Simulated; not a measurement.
What a change of settings does: MgAu (CsCl type)

First run: DFT, PBE, all-electron LAPW, scalar-relativistic.

Command: `dft run input.yaml --threads 1 --pin off --max-ram 2048MiB --backend cpu --events-out ev --progress --plain --runs-dir out` It took 34 s on 1 thread of Arm Neoverse V1, on a shared host, peak memory 0.45 GiB.

```yaml
crystal:
  lattice:
    - [3.0695539595, 0.0, 0.0]
    - [0.0, 3.0695539595, 0.0]
    - [0.0, 0.0, 3.0695539595]
  atoms:
    - { symbol: Mg, position: [0.0, 0.0, 0.0] }
    - { symbol: Au, position: [0.5, 0.5, 0.5] }
kpoints:
  mp_grid: { grid: [12, 12, 12] }
  band_path:
    path:
      - [0.0, 0.0, 0.0]
      - [0.0, 0.5, 0.0]
      - [0.5, 0.5, 0.0]
      - [0.0, 0.0, 0.0]
      - [0.5, 0.5, 0.5]
      - [0.0, 0.5, 0.0]
      - [0.5, 0.5, 0.5]
      - [0.5, 0.5, 0.0]
    npoints: 8
scf:
  occupations: { method: fermi_dirac, width: 0.05 }
hamiltonian:
  xc: pbe
  pseudopotentials: { kind: all_electron, lapw: { basis_error: 0.0005 } }
output:
  forces: true
  stress: true
  eigenvalues: true
  populations: true
```

The cell comes from a relaxation on PAW files under the same functional, begun from a prototype that needn't be the stable phase.

This run: volume at 0.8 of the series' base cell.

It converges in 10 SCF iterations at a pressure of 31.0 GPa.

The input is then changed:

```diff
 kpoints:
-  mp_grid: { grid: [12, 12, 12] }
+  mp_grid: { grid: [15, 15, 15] }
   band_path:
```

Problem. What does the second run give?

Solution. It converges in 10 SCF iterations at a pressure of 31.1 GPa, free energy -0.1 meV/atom against the first run's.
